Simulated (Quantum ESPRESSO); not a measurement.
# BAs (F-43m): modes at Γ and the response to a field, part 3 of 5

Aim: the zone-centre modes of BAs (F-43m).

Quantum ESPRESSO 7.5; DFT PBE, scalar-relativistic, plane waves, PseudoDojo norm-conserving pseudopotentials.

So far. Step 5 (Linear response at Γ): The acoustic modes at Γ come out as far as 3.6 cm⁻¹ from zero, where they should vanish, a small numerical error; the Born charges miss their sum rule by 0.0054 e, which is good. Step 6 (Modes with the sum rule): The rule moves no optical mode by more than 0.1 cm⁻¹.

### 7. Check by a frozen phonon

The atoms are moved along one mode, by 0.015 Å at most in any Cartesian component, and the restoring forces give its frequency without the response code: a check of the response kernel of this functional.

frozen.in

```
 &control
    calculation='scf',
    prefix='x',
    outdir='./tmp',
    pseudo_dir='./pseudo',
    tprnfor=.true.,
 /
 &system
    ibrav=2,
    celldm(1)=9.08762275,
    nat=2,
    ntyp=2,
    ecutwfc=92.0,
    occupations='fixed',
    nbnd=11,
 /
 &electrons
    conv_thr=1.0d-11,
    mixing_beta=0.7,
    electron_maxstep=100,
 /
ATOMIC_SPECIES
 B      10.8100  B.upf
 As     74.9216  As.upf
ATOMIC_POSITIONS crystal
 B     -0.003119176   0.003119176  -0.003119176
 As     0.250450071   0.249549929   0.250450071
K_POINTS automatic
 12 12 12 0 0 0
```

Run with:

```
$ OMP_NUM_THREADS=1 mpirun -n 4 pw.x -nk 4 -in frozen.in > frozen.out
```

Output:

```text
[banner, memory and clock lines left out]
Program PWSCF v.7.5

     G-vector sticks info

     bravais-lattice index     =            2
     lattice parameter (alat)  =       9.0876  a.u.
     unit-cell volume          =     187.6251 (a.u.)^3
     number of atoms/cell      =            2
     number of atomic types    =            2
     number of electrons       =        18.00
     number of Kohn-Sham states=           11
     kinetic-energy cutoff     =      92.0000  Ry
     charge density cutoff     =     368.0000  Ry
     scf convergence threshold =      1.0E-11
     mixing beta               =       0.7000
     number of iterations used =            8  plain     mixing
     Exchange-correlation= PBE
                           (   1   4   3   4   0   0   0)

     celldm(1)=   9.087623  celldm(2)=   0.000000  celldm(3)=   0.000000
     celldm(4)=   0.000000  celldm(5)=   0.000000  celldm(6)=   0.000000

     crystal axes: (cart. coord. in units of alat)
               a(1) = (  -0.500000   0.000000   0.500000 )
               a(2) = (   0.000000   0.500000   0.500000 )
               a(3) = (  -0.500000   0.500000   0.000000 )

     reciprocal axes: (cart. coord. in units 2 pi/alat)
               b(1) = ( -1.000000 -1.000000  1.000000 )
               b(2) = (  1.000000  1.000000  1.000000 )
               b(3) = ( -1.000000  1.000000 -1.000000 )

     PseudoPot. # 1 for B  read from file:
     ./pseudo/B.upf
     Pseudo is Norm-conserving + core correction, Zval =  3.0
     Using radial grid of 1534 points,  4 beta functions with:
                l(1) =   0
                l(2) =   0
                l(3) =   1
                l(4) =   1

     PseudoPot. # 2 for As read from file:
     ./pseudo/As.upf
     Pseudo is Norm-conserving + core correction, Zval = 15.0
     Using radial grid of 1358 points,  6 beta functions with:
                l(1) =   0
                l(2) =   0
                l(3) =   1
                l(4) =   1
                l(5) =   2
                l(6) =   2

     atomic species   valence    mass     pseudopotential
     B                 3.00    10.81000     B ( 1.00)
     As               15.00    74.92160     As( 1.00)

      4 Sym. Ops. (no inversion) found

   Cartesian axes

     site n.     atom                  positions (alat units)
         1        B      tau(   1) = (   0.0031192   0.0000000   0.0000000  )
         2        As     tau(   2) = (  -0.2504501   0.2500000   0.2500000  )

     number of k points=   280

     Number of k-points >= 100: set verbosity='high' to print them.

     Dense  grid:    22227 G-vectors     FFT dimensions: (  40,  40,  40)

     Initial potential from superposition of free atoms

     starting charge      17.9995, renormalised to      18.0000
     Starting wfcs are   13 randomized atomic wfcs

     per-process dynamical memory:    51.9 Mb

     Self-consistent Calculation

     iteration #  1     ecut=    92.00 Ry     beta= 0.70
     Davidson diagonalization with overlap
     ethr =  1.00E-02,  avg # of iterations =  3.3

     Threshold (ethr) on eigenvalues was too large:
     Diagonalizing with lowered threshold

     Davidson diagonalization with overlap
     ethr =  7.43E-04,  avg # of iterations =  1.5

     total energy              =    -217.97999699 Ry
     estimated scf accuracy    <       0.14074377 Ry

     iteration #  2     ecut=    92.00 Ry     beta= 0.70
     Davidson diagonalization with overlap
     ethr =  7.82E-04,  avg # of iterations =  2.9

     total energy              =    -218.01303216 Ry
     estimated scf accuracy    <       0.03481447 Ry

     iteration #  3     ecut=    92.00 Ry     beta= 0.70
     Davidson diagonalization with overlap
     ethr =  1.93E-04,  avg # of iterations =  2.4

     total energy              =    -218.01896650 Ry
     estimated scf accuracy    <       0.00048344 Ry

     iteration #  4     ecut=    92.00 Ry     beta= 0.70
     Davidson diagonalization with overlap
     c_bands:  1 eigenvalues not converged
     c_bands:  1 eigenvalues not converged
     ethr =  2.69E-06,  avg # of iterations =  7.2

     total energy              =    -218.01913164 Ry
     estimated scf accuracy    <       0.00019284 Ry

     iteration #  5     ecut=    92.00 Ry     beta= 0.70
     Davidson diagonalization with overlap
     ethr =  1.07E-06,  avg # of iterations =  2.3

     total energy              =    -218.01917712 Ry
     estimated scf accuracy    <       0.00000216 Ry

     iteration #  6     ecut=    92.00 Ry     beta= 0.70
     Davidson diagonalization with overlap
     ethr =  1.20E-08,  avg # of iterations =  3.4

     total energy              =    -218.01917781 Ry
     estimated scf accuracy    <       0.00000025 Ry

     iteration #  7     ecut=    92.00 Ry     beta= 0.70
     Davidson diagonalization with overlap
     ethr =  1.37E-09,  avg # of iterations =  2.1

     total energy              =    -218.01917785 Ry
     estimated scf accuracy    <          7.3E-09 Ry

     iteration #  8     ecut=    92.00 Ry     beta= 0.70
     Davidson diagonalization with overlap
     ethr =  4.08E-11,  avg # of iterations =  4.2

     total energy              =    -218.01917785 Ry
     estimated scf accuracy    <          6.4E-09 Ry

     iteration #  9     ecut=    92.00 Ry     beta= 0.70
     Davidson diagonalization with overlap
     ethr =  3.53E-11,  avg # of iterations =  2.0

     total energy              =    -218.01917785 Ry
     estimated scf accuracy    <          1.9E-10 Ry

     iteration # 10     ecut=    92.00 Ry     beta= 0.70
     Davidson diagonalization with overlap
     ethr =  1.03E-12,  avg # of iterations =  4.2

     total energy              =    -218.01917785 Ry
     estimated scf accuracy    <          8.2E-11 Ry

     iteration # 11     ecut=    92.00 Ry     beta= 0.70
     Davidson diagonalization with overlap
     ethr =  4.56E-13,  avg # of iterations =  2.0

     End of self-consistent calculation

     Number of k-points >= 100: set verbosity='high' to print the bands.

     highest occupied, lowest unoccupied level (ev):    11.1404   12.2417

!    total energy              =    -218.01917785 Ry
     estimated scf accuracy    <          3.5E-12 Ry

     The total energy is the sum of the following terms:
     one-electron contribution =    -103.48255163 Ry
     hartree contribution      =      61.45367708 Ry
     xc contribution           =     -49.99229587 Ry
     ewald contribution        =    -125.99800742 Ry

     convergence has been achieved in  11 iterations

     Forces acting on atoms (cartesian axes, Ry/au):

     atom    1 type  1   force =    -0.01065622    0.00000000    0.00000000
     atom    2 type  2   force =     0.01065622    0.00000000    0.00000000

     Total force =     0.015070     Total SCF correction =     0.000000

     XML data file, charge density, pseudopotentials, collected wavefunctions
```

Elapsed: 33 s, on 4 MPI ranks of Arm Neoverse V2, shared host; 2.2 min of CPU time.

Read from the output:

| Item | Value |
| --- | --- |
| gap on the k-mesh | 1.101 eV |
| frequency from the forces | 677.8 cm⁻¹ |
| frequency from linear response | 678 cm⁻¹ |

The forces give 677.8 cm⁻¹ against 678.0 cm⁻¹ from linear response after the sum rule.

### 8. Modes along a direction of q (1 0 0)

A longitudinal polar mode sets up a macroscopic field that stiffens it; the term hangs on the direction from which q goes to zero.

dynmat.in

```
 &input
    fildyn='g.dyn',
    asr='simple',
    fileig='dynmat.eig',
    q(1)=1.0,
    q(2)=0.0,
    q(3)=0.0,
 /
```

Run with:

```
$ dynmat.x -in dynmat.in > dynmat.out
```

Output:

```text
[banner, memory and clock lines left out]
Program DYNMAT v.7.5

     Reading Dynamical Matrix from file g.dyn
     ...Force constants read
     ...epsilon and Z* read

     Polarizability (A^3 units)
     multiply by 0.253642 for Clausius-Mossotti correction
        19.531327   -0.000000   -0.000000
        -0.000000   19.531327    0.000000
        -0.000000    0.000000   19.531327

     IR activities are in (D/A)^2/amu units

# mode   [cm-1]    [THz]      IR
    1      0.00    0.0000    0.0000
    2      0.00    0.0000    0.0000
    3      0.00    0.0000    0.0000
    4    678.00   20.3259    0.4921
    5    678.00   20.3259    0.4921
    6    680.83   20.4106    0.4921
```

It took 0.45 s on 1 thread.

Read from the output:

* highest mode moved by the LO-TO term: 680.8 cm⁻¹

Zone-centre frequencies as printed; negative means imaginary. Modes:

```
mode  frequency (cm⁻¹)
   1                 0
   2                 0
   3                 0
   4               678
   5               678
   6             680.8
```

The field moves one mode, from 678 to 681 cm⁻¹; the others stay.

### 9. Self-consistent run for the response, volume × 0.94

Bonds stiffen under compression, so frequencies follow the volume; the atoms are not relaxed anew.

scf.in

```
 &control
    calculation='scf',
    prefix='x',
    outdir='./tmp',
    pseudo_dir='./pseudo',
    tprnfor=.true.,
    tstress=.true.,
 /
 &system
    ibrav=2,
    celldm(1)=8.90210901,
    nat=2,
    ntyp=2,
    ecutwfc=92.0,
    occupations='fixed',
    nbnd=11,
 /
 &electrons
    conv_thr=1.0d-12,
    mixing_beta=0.7,
    electron_maxstep=100,
 /
ATOMIC_SPECIES
 B      10.8100  B.upf
 As     74.9216  As.upf
ATOMIC_POSITIONS crystal
 B      0.000000000   0.000000000   0.000000000
 As     0.250000000   0.250000000   0.250000000
K_POINTS automatic
 12 12 12 0 0 0
```

Run with:

```
$ OMP_NUM_THREADS=1 mpirun -n 4 pw.x -nk 4 -in scf.in > scf.out
```

Output:

```text
[banners, grids, parts of the stress and lines that vanish by symmetry left out]
[banner, memory and clock lines left out]
Program PWSCF v.7.5

[...]
kinetic-energy cutoff     =      92.0000  Ry
     charge density cutoff     =     368.0000  Ry
     scf convergence threshold =      1.0E-12
[...]
Exchange-correlation= PBE
                           (   1   4   3   4   0   0   0)
[...]
24 Sym. Ops. (no inversion) found
[...]
number of k points=    72
[...]
End of self-consistent calculation
[...]
highest occupied, lowest unoccupied level (ev):    12.0317   13.1915
!    total energy              =    -218.01598804 Ry
[...]
convergence has been achieved in  11 iterations
[...]
atom    1 type  1   force =     0.00000000    0.00000000    0.00000000
     atom    2 type  2   force =     0.00000000    0.00000000    0.00000000
     Total force =     0.000000     Total SCF correction =     0.000000
[...]
total   stress  (Ry/bohr**3)                   (kbar)     P=       92.23
[...]
XML data file, charge density, pseudopotentials, collected wavefunctions
```

Wall time 9.4 s (4 MPI ranks); 37 s of CPU time.

This step gave:

```
volume per atom   : 13.07 Å³
pressure          : 9.223 GPa
gap on the k-mesh : 1.160 eV
```

(Part 3 of 5 ends here.)

[Host names and launcher messages were left out of these logs when they were recorded.]

[Logs are printed without paths, hosts, clocks, repeated set-up lines and the standing remarks that a program may print on its own settings, such as how far it seeks lower states.]

[Hosts, paths, dates, database ids (printed as entryN), source tags and the programs' standing remarks are cut or masked in the printed files.]
